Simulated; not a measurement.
Level of theory: DFT PBE, scalar-relativistic, plane waves, PAW. Settings: cutoff 420 eV, Γ-centred meshes spaced at most about 0.3 Å⁻¹, and about 0.25 Å⁻¹ or finer for metals (2π included), Gaussian smearing. No spin polarisation in the final relaxations.

All energies are static (0 K, no zero-point motion).

Compare these two cells of BaZrO2, each relaxed at this level.

A.

```yaml
crystal:
  lattice:
    - [3.50165, -3.86656, 0.00000]
    - [3.50165, 3.86656, 0.00000]
    - [0.00000, 0.00000, 3.28758]
  atoms:
    - { symbol: Ba, position: [0.00000, 0.00000, 0.50000] }
    - { symbol: Zr, position: [0.50000, 0.50000, 0.00000] }
    - { symbol: O, position: [0.33048, 0.66952, 0.50000] }
    - { symbol: O, position: [0.66952, 0.33048, 0.50000] }
```

B.

```yaml
crystal:
  lattice:
    - [4.25466, 0.00000, 0.00000]
    - [0.00000, 4.25466, 0.00000]
    - [0.00000, 0.00000, 3.94802]
  atoms:
    - { symbol: Ba, position: [0.50000, 0.50000, 0.50000] }
    - { symbol: Zr, position: [0.00000, 0.00000, 0.00000] }
    - { symbol: O, position: [0.50000, 0.00000, 0.00000] }
    - { symbol: O, position: [0.00000, 0.50000, 0.00000] }
```

Question: Which form is favoured at zero pressure, and by what margin per atom?

Answer: B is lower, by 0.37 eV/atom. A has space group Cmmm (No. 65), 22.3 Å³/atom and no gap on its mesh; B has space group P4/mmm (No. 123), 17.9 Å³/atom and no gap. Counting O atoms around Ba and Zr (those within 1.25 times the shortest such distance or 1.15 times the sum of covalent radii, 1.27 where that leaves under three), A has Ba 2, Zr 4 and B has Ba 8, Zr 4. The denser one is the lower, and pressure would at first widen the difference. In A, Ba is surrounded by 2 O at 2.56 Å, 2 Ba at 3.29 Å, 4 O at 3.74 Å, 4 Zr at 3.87 Å, 4 O at 4.16 Å and 4 Zr at 4.20 Å; Zr has 4 O at 2.10 Å, 2 Zr at 3.29 Å, 4 Ba at 3.87 Å and 4 Ba at 4.20 Å; around O lie 2 Zr at 2.10 Å, 1 Ba at 2.56 Å and 1 O at 2.62 Å. In B, Ba is surrounded by 8 O at 2.90 Å and 8 Zr at 3.60 Å; Zr is surrounded by 4 O at 2.13 Å and 8 Ba at 3.60 Å; O has 2 Zr at 2.13 Å and 4 Ba at 2.90 Å. Both come from invented guesses.

The zero gap of Cmmm may come from the functional, which often closes small gaps, or the cell may be a true semimetal. With atoms moved at random, P4/mmm came back. Other cells relaxed within their symmetry can be saddle points.

Cost: of two of the runs behind this (PBE cell relaxation; inputs of 4 atoms), the shorter needed 1.7 min of wall time and the longer 3.2 min, on one thread of Arm Neoverse V1. Launch command: `dft run input.yaml --threads 1 --pin off --max-ram 2560MiB --backend cpu --events-out ev --progress --plain --runs-dir out`. The hosts were shared, and the program was a development build.
